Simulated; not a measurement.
Question: Write an input for a single-point calculation of RbNdO2 with PBE+U (U_eff = 6 eV on Nd 4f) (scalar-relativistic), a cutoff of 420 eV (density cutoff 4 times that), a Γ-centred 8×8×8 mesh and Gaussian smearing of 0.05 eV, without spin polarisation. Forces, stress and eigenvalues are wanted, and also Löwdin populations, the open shells' occupation matrices. The structure:
```
Rb Nd O
1.0
     1.8321772514    1.0578080293    6.5992452374
    -1.8321772514    1.0578080293    6.5992452374
     0.0000000000   -2.1156160586    6.5992452374
Rb Nd O
1 1 2
Direct
  0.5000000000 0.5000000000 0.5000000000
  0.0000000000 0.0000000000 0.0000000000
  0.2732911903 0.2732911903 0.2732911903
  0.7267088097 0.7267088097 0.7267088097
```

Answer: 
```yaml
crystal:
  lattice:
    - [1.8321772514, 1.0578080293, 6.5992452374]
    - [-1.8321772514, 1.0578080293, 6.5992452374]
    - [0.0, -2.1156160586, 6.5992452374]
  atoms:
    - { symbol: Rb, position: [0.5, 0.5, 0.5] }
    - { symbol: Nd, position: [0.0, 0.0, 0.0] }
    - { symbol: O, position: [0.2732911903, 0.2732911903, 0.2732911903] }
    - { symbol: O, position: [0.7267088097, 0.7267088097, 0.7267088097] }
basis:
  ecutwfc: 420
  ecutrho_ratio: 4
kpoints:
  mp_grid: { grid: [8, 8, 8] }
hamiltonian:
  xc: pbe
  hubbard: { sites: [{ species: Nd, l: f, u_eff: 6.0 }] }
scf:
  occupations: { method: gaussian, width: 0.05 }
output:
  forces: true
  stress: true
  eigenvalues: true
  populations: true
  hubbard: { sites: [{ species: Nd, l: f }] }
```

Launched as:
```sh
dft run input.yaml --threads 2 --pin off --max-ram 2662MiB --backend cpu --events-out ev --progress --plain --runs-dir out
```

Run as written, it has 35 valence electrons, 1499 plane waves at Γ, 12 symmetry operations and 65 irreducible k-points; it took 17 SCF iterations in all. Cost: 9.4 s on 2 threads of Arm Neoverse V2, with other jobs on the host, peak memory 0.48 GiB.

The start was a prototype's sites filled with these elements; the Crystallography Open Database holds the compound in this structure.

This is a comparison run: without spin polarisation an open f shell isn't in its ground state, so the input isn't a model for production.
